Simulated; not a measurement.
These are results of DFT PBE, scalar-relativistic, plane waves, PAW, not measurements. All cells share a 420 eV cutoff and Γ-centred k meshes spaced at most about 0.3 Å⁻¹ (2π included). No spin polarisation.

These are static total energies at zero pressure.

Compare these two cells of Zn₅CdS₆, each relaxed at this level.

A.

Space group P31m (No. 157). a = 6.758 Å, b = 6.758 Å, c = 6.387 Å, α = 90.00°, β = 90.00°, γ = 120.00°
```tsv
atom	site	symmetry	x	y	z
Zn	3c	..m	0.6606	0.0000	0.9996
Zn	2b	3..	0.6667	0.3333	0.5004
Cd	1a	3.m	0.0000	0.0000	0.5007
S	3c	..m	0.6454	0.0000	0.3690
S	1a	3.m	0.0000	0.0000	0.9007
S	2b	3..	0.6667	0.3333	0.8711
```

B.

Space group P3m1 (No. 156). a = 3.894 Å, b = 3.894 Å, c = 19.277 Å, α = 90.00°, β = 90.00°, γ = 120.00°
```json
{"atom": "Zn", "site": "1b", "symmetry": "3m.", "x": "0.3333", "y": "0.6667", "z": "0.9959"}
{"atom": "Zn", "site": "1b", "symmetry": "3m.", "x": "0.3333", "y": "0.6667", "z": "0.6710"}
{"atom": "Zn", "site": "1c", "symmetry": "3m.", "x": "0.6667", "y": "0.3333", "z": "0.1579"}
{"atom": "Zn", "site": "1c", "symmetry": "3m.", "x": "0.6667", "y": "0.3333", "z": "0.5086"}
{"atom": "Zn", "site": "1c", "symmetry": "3m.", "x": "0.6667", "y": "0.3333", "z": "0.8334"}
{"atom": "Cd", "site": "1b", "symmetry": "3m.", "x": "0.3333", "y": "0.6667", "z": "0.3362"}
{"atom": "S", "site": "1b", "symmetry": "3m.", "x": "0.3333", "y": "0.6667", "z": "0.1183"}
{"atom": "S", "site": "1b", "symmetry": "3m.", "x": "0.3333", "y": "0.6667", "z": "0.4685"}
{"atom": "S", "site": "1b", "symmetry": "3m.", "x": "0.3333", "y": "0.6667", "z": "0.7934"}
{"atom": "S", "site": "1c", "symmetry": "3m.", "x": "0.6667", "y": "0.3333", "z": "0.2798"}
{"atom": "S", "site": "1c", "symmetry": "3m.", "x": "0.6667", "y": "0.3333", "z": "0.6310"}
{"atom": "S", "site": "1c", "symmetry": "3m.", "x": "0.6667", "y": "0.3333", "z": "0.9559"}
```

Question: Which form is favoured at zero pressure, and by what margin per atom?

Answer: A is lower, by 10 meV/atom. A has Zn and Cd ordered on wurtzite sites, space group P31m (No. 157), 21.1 Å³/atom and a gap of 1.84 eV on its mesh; B has Zn and Cd ordered on wurtzite sites, space group P3m1 (No. 156), 21.1 Å³/atom and a gap of 1.58 eV. In A, Zn on a site of symmetry m is surrounded by 4 S at 2.36–2.38 Å; Cd has 4 S at 2.54–2.56 Å; S on a site of symmetry m is surrounded by 3 Zn at 2.34–2.36 Å and 1 Cd at 2.54 Å; 3 more sites not described. In B, Zn on its first site has 4 S at 2.36–2.38 Å; Cd has 4 S at 2.50–2.55 Å; S on its first site has 4 Zn at 2.36–2.37 Å; 9 more sites not described. Both come from invented guesses. Shaken at random and relaxed again, A came back. Shaken at random and relaxed again, B came back. Checks on A: no imaginary mode at Γ (other wave vectors untested).

Kohn–Sham gaps at this level usually fall short of measured ones.
